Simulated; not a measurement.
Fluorite SnO₂ was put through the program (plane waves). It starts from the r2SCAN minimum.

Starting structure:
```
Sn O
1.0
     0.00000    2.53347    2.53347
     2.53347    0.00000    2.53347
     2.53347    2.53347    0.00000
Sn O
1 2
Direct
  0.00000 0.00000 0.00000
  0.25000 0.25000 0.25000
  0.75000 0.75000 0.75000
```

What the program printed (shortened):
```
Crystal: 3 atoms, lattice volume = 32.522 Å³
Basis set: ecut = 420 eV, 609 PW (Γ)
Bands: 17, of which v1, the nominal top of the filled ones, is band 13 counted from 1 (12 counted from 0)
Symmetry: 48 space group operations
Space group: Fm-3m (ITA 225)
k-points: 16 of 216
preconditioner: auto → none  [insulator: Δε(μ)=1.702 eV  σ=0.020 eV  ℏωp=33.2 eV]
Exchange kernel: α = 0.2500, screened, ω = 0.2079 Å⁻¹, Wigner–Seitz truncation, v(0) = 1045.6471 eV·Å³, q-mesh 6×6×6
relax step 1: F+E_penalty+E_count = -7161.84990015 eV  P = -2.708 GPa  Ω = 32.522 Å³
relax step 2: F+E_penalty+E_count = -7161.85499398 eV  P = +0.234 GPa  Ω = 32.127 Å³
relax step 3: F+E_penalty+E_count = -7161.85485782 eV  P = -0.005 GPa  Ω = 32.158 Å³
relax step 4: F+E_penalty+E_count = -7161.85273275 eV  P = -0.083 GPa  Ω = 32.158 Å³  (SCF on a basis re-selected at this cell)
relax step 5: F+E_penalty+E_count = -7161.85279289 eV  P = -0.000 GPa  Ω = 32.147 Å³
relax step 6: F+E_penalty+E_count = -7161.85279289 eV  P = -0.002 GPa  Ω = 32.147 Å³  (SCF on a basis re-selected at this cell)
Free energy (F): -7161.852793 eV
Fermi energy:    11.832160 eV
--- Forces (eV/Å), atoms counted from 1 ---
  atom   1  Sn      0.00000      0.00000      0.00000
  atom   2  O       0.00000      0.00000      0.00000
  atom   3  O       0.00000      0.00000      0.00000
--- Stress (GPa, compression-positive) ---
       -0.002077       0.000000       0.000000
        0.000000      -0.002077       0.000000
        0.000000       0.000000      -0.002077
  P = ⅓ Tr σ = -0.0021 GPa (-0.021 kbar)
--- Relaxed structure (4 steps of the walk, 4 accepted, 2 SCFs on fresh bases) ---
  F+E_penalty+E_count = -7161.85279289 eV
  cell:  # Å, volume = 32.1469 Å³
    - [0.000000, 2.523693, 2.523693]
    - [2.523693, 0.000000, 2.523693]
    - [2.523693, 2.523693, 0.000000]
  atoms:
    - { symbol: Sn, position: [0.000000, 0.000000, 0.000000] }
    - { symbol: O, position: [0.250000, 0.250000, 0.250000] }
    - { symbol: O, position: [0.750000, 0.750000, 0.750000] }
```

**Question.** What input produced it? Give the YAML.

**Answer.**
```yaml
crystal:
  # lattice and atoms as above
kpoints:
  mp_grid: { grid: [6, 6, 6] }
hamiltonian:
  xc: hse06
scf:
  occupations: { method: fermi_dirac, width: 0.02 }
relax:
  f_tol: 0.005
  cell: {}
```
The relax steps with a changing cell volume need the relax block with cell. The lines shown narrow the functional down without fixing it; this is the one that was run. Not every key shows in the log; this is the file that was used.

Command: `dft run input.yaml --threads 2 --pin off --max-ram 2211MiB --backend cpu --events-out ev --progress --plain --runs-dir out`. Wall time 84 s on 2 threads of Arm Neoverse V1, on a shared host, load about 0.3 per core; peak host memory 1.1 GiB.

Note: simulated data, non-magnetic, for a generated structure that need not be the stable one.
